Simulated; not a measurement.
A trial cell of Ag3BiAs, before relaxation:

Space group P1 (No. 1). a = 4.708 Å, b = 4.740 Å, c = 4.928 Å, α = 89.94°, β = 89.40°, γ = 88.72°
```tsv
atom	site	symmetry	x	y	z
Ag	1a	1	0.9768	0.9243	0.0697
Ag	1a	1	0.9669	0.4270	0.7232
Ag	1a	1	0.5397	0.8026	0.4938
Bi	1a	1	0.0342	0.9258	0.5671
As	1a	1	0.4824	0.3863	0.0783
```

The calculation used DFT PBE, scalar-relativistic, plane waves, PAW. Cutoff 420 eV, Gaussian smearing, Γ-centred meshes. Cell and atoms relax first on a coarse mesh, the cell is then made exact in the group found at 0.06 to 0.08 Å, and last on a converged mesh; the steps can't lower the symmetry of their start. No spin polarisation.

A guess keeps its type if space group and coordination stay and the shape of the cell changes little (axis ratios within about 15 %, angles within 6°); the volume may change.

**Question.** Does it keep its structure type, or change into something else?

**Answer.** It doesn't keep its type. The symmetry goes from P1 (No. 1) to C2 (No. 5). The volume per atom grows by 4.1 %, from 22.0 to 22.9 Å³. The shortest distance goes from 2.44 Å (Ag–Bi) to 2.69 Å (Ag–As). Counting neighbours within 15 % of an atom's shortest distance, the start has Ag 2/3, As 5, Bi 6 and the end Ag 7/9, As 7, Bi 8. In detail, at the end Ag on a site of symmetry 2 has 3 As at 2.75–2.90 Å, 4 Ag at 2.80–2.89 Å and 2 Bi at 3.16 Å; Bi is surrounded by 8 Ag at 2.96–3.34 Å and 2 As at 3.58 Å; As has 7 Ag at 2.69–2.93 Å and 2 Bi at 3.58 Å; 1 more site not described.

```cif
data_structure
_symmetry_space_group_name_H-M 'C2'
_symmetry_Int_Tables_number 5
_cell_length_a 5.3143
_cell_length_b 7.2037
_cell_length_c 6.2879
_cell_angle_alpha 90.000
_cell_angle_beta 108.021
_cell_angle_gamma 90.000
_cell_volume 228.91
loop_
_atom_site_label
_atom_site_type_symbol
_atom_site_symmetry_multiplicity
_atom_site_Wyckoff_symbol
_atom_site_fract_x
_atom_site_fract_y
_atom_site_fract_z
_atom_site_occupancy
Ag1 Ag 2 b 0.50000 0.43073 0.50000 1
Ag2 Ag 4 c 0.45189 0.11404 0.76566 1
Bi1 Bi 2 a 0.50000 0.47514 0.00000 1
As1 As 2 b 0.50000 0.83279 0.50000 1
```

The last run used an 8×8×6 mesh (in the run's order of axes) for its 5-atom cell and Gaussian smearing of 0.10 eV. Spin–orbit coupling, which can matter for Bi, is left out. The cell is a metal run without spin; a magnetic state may lie lower. A later test with randomly moved atoms came back to the same energy, though modes that don't fit the test's cell weren't probed. Another cell of the same search, in I4mm, lies 19 meV/atom lower, so this cell isn't the stable form at this level.

In counts of neighbours, a slash parts the counts of unlike sites.

Time and hardware: 4 of the runs behind this (inputs of 5 atoms; 1 unconverged or failed) lasted 33 s to 3 min of wall time each, on one thread of AMD EPYC 9R45 (Zen 5). Launch command: `dft run input.yaml --threads 1 --pin off --max-ram 2560MiB --backend cpu --events-out ev --progress --plain --runs-dir out`. The hosts were shared with other jobs. The program was a development build.
